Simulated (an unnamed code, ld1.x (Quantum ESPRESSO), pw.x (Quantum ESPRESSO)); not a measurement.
**Equation-of-state test of one TM potential (scandium (Sc))**

- Element: Sc (Z = 21)
- Generator: ld1.x (Quantum ESPRESSO) 7.5
- Type: norm-conserving Troullier–Martins (Kleinman–Bylander form)
- Functional: PBE
- Relativity: scalar-relativistic
- Frozen core: [Ar]
- Valence charge: 3
- Reference configuration: 3d1 4s1 4p0 (charge +1)
- Partial waves: 4s (bound): rc 2.25 bohr; 3d (bound): rc 2.70 bohr; 4p (bound, empty): rc 3.45 bohr
- Local potential: the p channel
- Core correction: none

Crystal test: bcc Sc in pw.x 7.5, no spin, 13³ k-points, Fermi–Dirac smearing 0.01 Ry, cutoffs 45/180 Ry. The reference is all-electron LAPW (unnamed code) with the same functional, mesh and smearing; V0 and B0 come from Birch–Murnaghan fits to the pressures at five volumes. Errors are pseudo minus all-electron; Δ is the rms difference of the E(V) curves that follow from these fits, minima aligned, over ±6 % about the mean V0. Mesh and smearing are coarse, so the numbers serve the comparison and aren't converged zero-temperature values; the lattice is a test structure that the element need not adopt.

| V (Å³/atom) | P all-electron (GPa) | P pseudo (GPa) |
| --- | --- | --- |
| 23.762 | 2.92 | 8.74 |
| 24.388 | 1.38 | 6.83 |
| 25.013 | 0.01 | 5.11 |
| 25.638 | -1.23 | 3.56 |
| 26.264 | -2.35 | 2.17 |

All-electron: a0 = 3.685 Å (V0 = 25.02 Å³/atom), B0 = 52.2 GPa.

Pseudopotential: mean pressure error (GPa): +5.14. The pressure does not cross zero within the volumes sampled, so no fit is given. The largest radius (3.45 bohr) exceeds half the bond length (3.01 bohr), so the spheres overlap, which is one possible source of error among others. This is a poor potential for the solid. The logarithmic derivative shows an extra or strongly shifted pseudo pole above the reference energy (s near 1.13 Ry).

Q: At the middle volume, how do free energy and pressure move when the wave cutoff is lowered (ecutrho kept at four times it)?

A:

```csv
cutoff (Ry),shift of F (meV/atom),shift of P (GPa)
20,+1302.8,-22.36
27,+165.2,-5.97
36,+7.5,-0.11
```

The run at the middle volume (84 k-points, 14 iterations) took about 6.2 s on one core of a shared host (Intel(R) Xeon(R) Platinum 8488C, 96 threads, 744 GiB, load 19).
